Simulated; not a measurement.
# LiBr (Fm-3m): how far a G0W0 gap depends on its settings

How well converged is a G0W0 gap of rocksalt LiBr?

Program: an electronic-structure code. G0W0, plane waves. (Simulation; spin polarisation is off.)

2 further runs of the same task are left out: 1 for a known fault of the program, 1 that didn't finish.

**1. The structure to begin with**

The cell was relaxed beforehand with r2SCAN.

Space group Fm-3m (No. 225), cubic; conventional cell a = 5.479 Å, 20.56 Å³ an atom. Li has 6 Br at 2.74 Å; Br has 6 Li at 2.74 Å.

The structure in full:

```cif
data_structure
_symmetry_space_group_name_H-M 'Fm-3m'
_symmetry_Int_Tables_number 225
_cell_length_a 5.4791
_cell_length_b 5.4791
_cell_length_c 5.4791
_cell_angle_alpha 90.000
_cell_angle_beta 90.000
_cell_angle_gamma 90.000
_cell_volume 164.49
loop_
_atom_site_label
_atom_site_type_symbol
_atom_site_symmetry_multiplicity
_atom_site_Wyckoff_symbol
_atom_site_fract_x
_atom_site_fract_y
_atom_site_fract_z
_atom_site_occupancy
Li1 Li 4 a 0.00000 0.00000 0.00000 1
Br1 Br 4 b 0.50000 0.00000 0.00000 1
```

**2. From HSE06, 8 empty bands, 80 eV**

Contents of input.yaml:

```yaml
crystal:
  lattice:
    - [0.0, 2.7395650468, 2.7395650468]
    - [2.7395650468, 0.0, 2.7395650468]
    - [2.7395650468, 2.7395650468, 0.0]
  atoms:
    - { symbol: Li, position: [0.0, 0.0, 0.0] }
    - { symbol: Br, position: [0.5, 0.5, 0.5] }
kpoints:
  mp_grid: { grid: [4, 4, 4] }
hamiltonian:
  xc: hse06
scf:
  occupations: { method: fixed }
gw:
  n_empty_bands: 8
  ecut_chi: 80
  qp_bands: [v1, c1]
  qp_kpoints: band_edges
  screening: { model: contour_deformation }
```

Run with:

```bash
dft run input.yaml --threads 4 --pin off --max-ram 3686MiB --backend cpu --events-out ev --progress --plain --runs-dir out
```

The program printed, cut to the lines that bear on the results:

```text
Warning: RAYON_NUM_THREADS=4 ignored (pool sized by the plan → 4); use --threads N
[...]
Pseudopotentials: kind: paw
Pseudopotential: Li, paw, valence charge 3, recommended cutoff 420 eV (normal), Li.paw
Pseudopotential: Br, paw, valence charge 7, recommended cutoff 420 eV (normal), Br.paw
Functional definition: HSE06
[...]
davidson cushion auto → on  (no smearing: the cushion is to keep the highest requested band from converging to the state above it; pin scf.eigensolver.cushion to override)
Crystal: 2 atoms, lattice volume = 41.122 Å³
Basis set: ecut = 420 eV, 821 PW (Γ)
Bands: 9, of which v1, the nominal top of the filled ones, is band 5 counted from 1 (4 counted from 0)
Symmetry: 48 space group operations
Space group: Fm-3m (ITA 225), of the structure as read, at distance tolerance 3.5e-5 Å
k-points: 8 of 64
[...]
SCF iter   1: F=—  HF=-2990.942375 eV  |F-HF|=—  |Δ(HF+E_count)|=         —  Δρ=1.46e-3  dr2=1.22e-3  ethr=1.77e-3  ⟨swp⟩=2.0  Hψ=563  notcnv=0
[...]
SCF 1 stopped early in 2 iterations: F = -2990.941828 eV  dr2 = 9.93e-6
[...]
Frozen-core exchange: fock
[...]
SCF 2 stopped early in 5 iterations: F = -2993.037134 eV  dr2 = 6.43e-7
hybrid outer 1: dexx = +1.689e-3 eV, tail = 8.23e-6 eV
[...]
Frozen-core exchange: fock
[...]
SCF iter   2: F=-2993.037386 eV  HF=-2993.037386 eV  |F-HF|=5.98e-9  |Δ(HF+E_count)|=   1.08e-7  Δρ=5.76e-6  dr2=1.80e-8  ethr=5.43e-11  ⟨swp⟩=3.0  Hψ=406  notcnv=0
[...]
    conduction bottom: of the k-points left out ik 3 came nearest to being solved in a further pass, in band 6 (counted from 1, as in the quasiparticle table): it holds the edge there only if its correction is more favourable than any solved in that band by at least 2.280 eV; those differ [...]
    ik  band        ε_KS         Σx   Σc(E_QP)       V_xc       Z   E_QP_lin       E_QP  E_QP is
     0     5      1.3295   -19.9500     2.7363   -17.1043  0.8372     1.2201     1.2202  root
     0     6      7.5469    -6.0774    -2.6942   -10.0419  0.8658     8.8284     8.8171  root
     1     5      1.1745   -19.8533     2.7531   -16.9690  0.8364     1.0432     1.0434  root
     1     6      8.5672    -5.3568    -2.6388    -9.3589  0.8661     9.9440     9.9305  root
     2     5      1.0346   -19.7997     2.7752   -16.8727  0.8355     0.8826     0.8828  root
     2     6      8.1484    -4.5074    -2.5419    -8.3662  0.8698     9.4772     9.4653  root
     4     5      0.5156   -19.2315     2.7918   -16.1985  0.8321     0.2740     0.2745  root
     4     6      9.3657    -4.4874    -2.5745    -8.4664  0.8670    10.7848    10.7702  root
     5     5      1.0089   -19.7230     2.7647   -16.8035  0.8355     0.8539     0.8541  root
     5     6      9.5388    -4.4406    -2.6444    -8.5136  0.8661    10.9830    10.9674  root
     6     5      0.0804   -18.8977     2.8340   -15.7543  0.8288    -0.2299    -0.2291  root
     6     6      8.7860    -4.8975    -2.5779    -8.8267  0.8657    10.1505    10.1372  root
```

Run time: 10 s. Hardware: 4 threads of Arm Neoverse N1, shared host; peak memory 0.56 GiB.

The run ends with 7.60 eV on its mesh, which is not to be quoted. So few empty bands can't build the screening or the self-energy.

**3. From PBE, 90 empty bands, 60 eV**

input.yaml, as its differences from that of step 2:

```diff
@@ -11,3 +11,3 @@
 hamiltonian:
-  xc: hse06
+  xc: pbe
 scf:
@@ -15,4 +15,4 @@
 gw:
-  n_empty_bands: 8
-  ecut_chi: 80
+  n_empty_bands: 90
+  ecut_chi: 60
   qp_bands: [v1, c1]
```

Run with:

```bash
dft run input.yaml --threads 4 --pin off --max-ram 3686MiB --backend cpu --events-out ev --progress --plain --runs-dir out
```

The program printed:

```text
Warning: RAYON_NUM_THREADS=4 ignored (pool sized by the plan → 4); use --threads N
Engine: dft, aarch64-unknown-linux-gnu
[... 3 set-up lines as earlier in the session ...]
Functional definition: PBE
  parameter kappa = 0.804
  parameter beta = 0.06672455060314922
  exchange = pbe_x(kappa = kappa, mu = beta*pi^2/3)
  correlation = pbe_c(beta = beta)
Crystal: 2 atoms, lattice volume = 41.122 Å³
Basis set: ecut = 420 eV, 821 PW (Γ)
Bands: 9, of which v1, the nominal top of the filled ones, is band 5 counted from 1 (4 counted from 0)
[... 2 set-up lines as earlier in the session ...]
k-points: 8 of 64
Non-local potential: Li, projectors of the file, l = 0: 3, l = 1: 2, l = 2: 1
Non-local potential: Br, projectors of the file, l = 0: 2, l = 1: 2, l = 2: 2
PAW form: soft (Blöchl's): semilocal exchange-correlation on the pseudo side does not see the compensation charge
PAW one-centre angular grid: Li, 110 points (default); XC on 64 Gauss nodes
PAW one-centre angular grid: Br, 110 points (default); XC on 64 Gauss nodes
Initial density: superposition of atomic densities (neutral atoms: chi_scale 0, normalization atom), corrected by the library's trained network
Initial wavefunctions: pseudopotential atomic-orbital guess
Functional: x = pbe(κ = 0.804, μ = 0.2195149727645171), c = pbe(β = 0.06672455060314922)
SCF iter   1: F=—  HF=-2990.947388 eV  |F-HF|=—  |Δ(HF+E_count)|=         —  Δρ=1.80e-4  dr2=1.01e-5  ethr=1.77e-3  ⟨swp⟩=5.4  Hψ=440  notcnv=0  defer=13
preconditioner: auto → none  [insulator: Δε(μ)=4.988 eV  Ē_g=12.959 eV  n_scr=8 (ndim 8)  ℏωp=16.4 eV  f_vac=0.000  ε∞_Penn≈2.6]
SCF iter   2: F=—  HF=-2990.947381 eV  |F-HF|=—  |Δ(HF+E_count)|=   7.49e-6  Δρ=1.01e-4  dr2=2.87e-6  ethr=1.01e-7  ⟨swp⟩=3.5  Hψ=235  notcnv=0  defer=14
SCF iter   3: F=—  HF=-2990.947374 eV  |F-HF|=—  |Δ(HF+E_count)|=   6.80e-6  Δρ=4.85e-5  dr2=1.04e-6  ethr=2.87e-8  ⟨swp⟩=2.0  Hψ=115  notcnv=0  defer=14
iter 4 did not close the SCF: its close was put off for the readings that it lacked (scf_convergence_deferred on its scf_iter line)
SCF iter   4: F=-2990.947374 eV  HF=-2990.947374 eV  |F-HF|=1.28e-8  |Δ(HF+E_count)|=   3.90e-7  Δρ=1.41e-5  dr2=4.75e-8  ethr=1.04e-8  ⟨swp⟩=2.5  Hψ=102  notcnv=0  defer=14
iter 5 did not close the SCF: its close was put off for the readings that it lacked (scf_convergence_deferred on its scf_iter line)
SCF iter   5: F=-2990.947374 eV  HF=-2990.947374 eV  |F-HF|=5.30e-9  |Δ(HF+E_count)|=   3.19e-8  Δρ=6.25e-6  dr2=1.16e-8  ethr=4.75e-10  ⟨swp⟩=2.2  Hψ=99  notcnv=0  defer=14
SCF iter   6: F=-2990.947374 eV  HF=-2990.947374 eV  |F-HF|=1.44e-10  |Δ(HF+E_count)|=   1.62e-9  Δρ=9.66e-7  dr2=2.67e-10  ethr=1.16e-10  ⟨swp⟩=5.2  Hψ=386  notcnv=0
SCF 1 converged in 6 iterations: F = -2990.947374 eV  dr2 = 2.67e-10
NSCF: frozen V_eff on 8 k-points
G₀W₀ screening: q 1/8
G₀W₀ screening: q 2/8 (q-point 5)
G₀W₀ screening: q 3/8 (q-point 6)
G₀W₀ screening: q 4/8 (q-point 2)
G₀W₀ screening: q 5/8 (q-point 4)
G₀W₀ screening: q 6/8 (q-point 8)
G₀W₀ screening: q 7/8 (q-point 3)
G₀W₀ screening: q 8/8 (q-point 7)
G₀W₀ self-energy: k 1/6
G₀W₀ self-energy: k 2/6
G₀W₀ self-energy: k 3/6
G₀W₀ self-energy: k 4/6
G₀W₀ self-energy: k 5/6
G₀W₀ self-energy: k 6/6
NSCF: frozen V_eff on 1 k-points
SCF converged after 6 iterations
Free energy (F): -2990.947374 eV
Harris-Foulkes:  -2990.947374 eV  (|F-HF|=1.44e-10)
Internal energy: -2990.947374 eV  (E = F + TS)
E sigma→0 (E₀):  -2990.947374 eV
Fermi energy:    2.154822 eV
--- Per-component energies (eV) ---
  E_band       = -101.205849
  E_kinetic    = 155.859022
  E_local      = -309.983987  (includes V_loc(G=0)·N_el)
  E_nonlocal   = 37.140629
  E_hartree    = 79.279394
  E_xc         = -276.045871
  E_vxc        = -118.445011  (∫ρ·V_xc dr)
  E_paw        = -2267.620903  (= ΣΔE_a)
  E_vpaw       = -24.335135  (= ΣTr[D̂ρ^β])
  E_aug_tail   = 0.000011  (compensation charges beyond the density's cutoff)
  E_ewald      = -409.575669
  E_smearing   = -0.000000  (= −TS)
  E_closure    = 0.000000  (closes the sum)
  Σ components = -2990.947374   (vs F -2990.947374, Δ=0.00e0)
--- Band table (eV; the first three rows and the last of 8) ---
  k-point 0: bands = ["-42.2296", "-11.3167", "2.1548", "2.1548", "2.1548", "7.1424", "12.6733", "12.6733", "12.6733"]
  k-point 1: bands = ["-42.2291", "-11.0865", "0.4505", "2.0134", "2.0134", "8.1554", "11.3613", "11.3613", "11.9401"]
  k-point 2: bands = ["-42.2286", "-10.8306", "-0.7764", "1.8876", "1.8876", "7.7836", "10.2611", "10.2611", "14.0271"]
  k-point 7: bands = ["-42.2282", "-10.6382", "-0.0282", "-0.0282", "0.9923", "10.2015", "10.7442", "11.6413", "11.6413"]
--- G₀W₀: contour deformation, 6 samples at zero and on the imaginary axis and 2 off it, 64 q-points, 90 empty bands' worth ---
  eigenvalues of the whole cell's RPA ε∞ on this k-mesh (on a slab, of 1 + 4πα/V) = 3.3613, 3.3613, 3.3613; static W/v taken at q = 0 is 0.297504
  bands read: the sum over 95 bands ends inside a degenerate multiplet in 1 slot, whose members it reads at an even weight; the widest, k=3: bands 95 to 96 (counted from 1) at 1/2 each
  gw.qp_kpoints: band_edges: 6 of 8 stored k-points solved, in 1 pass; an edge of the gap read off the rows below is read off those points alone
    valence top: of the k-points left out ik 3 came nearest to being solved in a further pass, in band 5 (counted from 1, as in the quasiparticle table): it holds the edge there only if its correction is more favourable than any solved in that band by at least 0.630 eV; those differ by 0.183 eV
    conduction bottom: of the k-points left out ik 3 came nearest to being solved in a further pass, in band 6 (counted from 1, as in the quasiparticle table): it holds the edge there only if its correction is more favourable than any solved in that band by at least 2.188 eV; those differ by 0.104 eV
    ik  band        ε_KS         Σx   Σc(E_QP)       V_xc       Z   E_QP_lin       E_QP  E_QP is
     0     5      2.1548   -19.9458     2.4132   -16.2893  0.8044     0.8952     0.9115  root
     0     6      7.1424    -6.1925    -3.6161   -10.4622  0.8352     7.7996     7.7959  root
     1     5      2.0134   -19.8518     2.4393   -16.1437  0.8036     0.7274     0.7447  root
     1     6      8.1554    -5.5099    -3.6616    -9.8576  0.8332     8.8456     8.8414  root
     2     5      1.8876   -19.8075     2.4724   -16.0420  0.8028     0.5764     0.5946  root
     2     6      7.7836    -4.5872    -3.5579    -8.7600  0.8373     8.4017     8.3985  root
     4     5      1.3981   -19.1916     2.5392   -15.2865  0.7998     0.0105     0.0321  root
     4     6      8.9676    -4.6018    -3.6730    -8.9546  0.8322     9.6518     9.6475  root
     5     5      1.8600   -19.7156     2.4605   -15.9614  0.8028     0.5482     0.5664  root
     5     6      9.1060    -4.5509    -3.7529    -9.0229  0.8314     9.8301     9.8251  root
     6     5      0.9942   -18.8475     2.6278   -14.7933  0.7967    -0.4571    -0.4322  root
     6     6      8.4070    -5.0199    -3.6146    -9.2958  0.8321     9.0722     9.0683  root
```

Wall time 2.7 s (4 threads of Arm Neoverse N1, shared host); peak memory 0.37 GiB.

On its 4×4×4 mesh the gap goes from 4.99 eV (PBE) to 6.88 eV, a shift of +1.89 eV, with 90 empty bands and a screening cutoff of 60 eV. The renormalisation factors Z of the two edge bands lie between 0.80 and 0.84.

(Continued in part 2 of 2.)
